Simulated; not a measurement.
**Si vacancy in LuSi2Ru2, calculated**

All numbers are calculated (PBEsol, no spin polarisation, no spin-orbit coupling; PAW set soft_2, 420 eV, k-mesh 3×3×3), not measured.

The relaxed host crystal (no gap at this level of theory):

```
CELL_PARAMETERS angstrom
-2.05640 2.05640 4.69773
2.05640 -2.05640 4.69773
2.05640 2.05640 -4.69773
ATOMIC_POSITIONS crystal
Lu 0.00000 0.00000 0.00000
Ru 0.75000 0.25000 0.50000
Ru 0.25000 0.75000 0.50000
Si 0.37047 0.37047 0.00000
Si 0.62953 0.62953 0.00000
```

Supercell of 25 atoms, rows of the matrix [[0,-1,-2],[1,-1,1],[-2,0,-1]] times the cell vectors; Si vacancy at (0.370, 0.370, 0.000) in fractions of the cell above. Atoms are relaxed at the host's cell, from a start shaken by 0.05 Å near the defect.

Problem. How does the lattice relax around the defect?

Solution. Distances from the empty Si site (Å), by shell of the perfect crystal:

```csv
shell,perfect crystal,"relaxed, charge 0"
4 Ru,2.35,2.17 (1.99 to 2.25)
1 Si,2.43,2.23
4 Lu,3.15,3.26 (3.23 to 3.28)
```

```tsv
charge	gap of the cell on the mesh (eV)
0	0.00
```

Formation energy of the neutral defect: 4.45 eV, taking atoms from and to the elements' standard states (no corrections for gases), so it belongs to those chemical potentials alone.

Relaxed cell at charge 0:

```
LuSi2Ru2 V_Si charge 0
1.0
    -6.1692   -2.0564    4.6977
    -2.0564    6.1692   -4.6977
     2.0564   -6.1692   -4.6977
Lu Ru Si
5 10 9
Direct
  0.7951 0.1975 0.5988
  0.3858 0.5942 0.7915
  0.5981 0.3915 0.2063
  0.2165 0.8003 0.4018
  0.9996 0.0007 0.9846
  0.7135 0.0445 0.1528
  0.2977 0.4455 0.3494
  0.5019 0.2597 0.7588
  0.0949 0.6540 0.9539
  0.9067 0.8525 0.5347
  0.5110 0.7495 0.2457
  0.0521 0.1017 0.4164
  0.2993 0.9488 0.8474
  0.8971 0.3597 0.0562
  0.6944 0.5500 0.6558
  0.3884 0.2211 0.4305
  0.6030 0.0327 0.8308
  0.1972 0.4341 0.0311
  0.9937 0.6293 0.6310
  0.8000 0.5933 0.9919
  0.4066 0.9685 0.1689
  0.6056 0.7697 0.5639
  0.1998 0.1747 0.7711
  0.0013 0.3722 0.3751
```

Caveats: small supercell, so energies and levels can be off by tenths of an eV; one random start near the defect, so other minima are possible.

Wall time of the runs, where recorded: PBEsol single point (25 atoms), 7 s; PBEsol cell relaxation (5 atoms), 36 s; PBEsol relaxation (24 atoms), 8 min. They ran on 8 threads of AMD EPYC 7B13 (Zen 3). Launch command: `dft run input.yaml --threads 8 --pin off --max-ram 14336MiB --backend cpu --events-out ev --progress --plain --runs-dir out`. This isn't a like-for-like benchmark. The machines were shared with other jobs. The program was a development build.
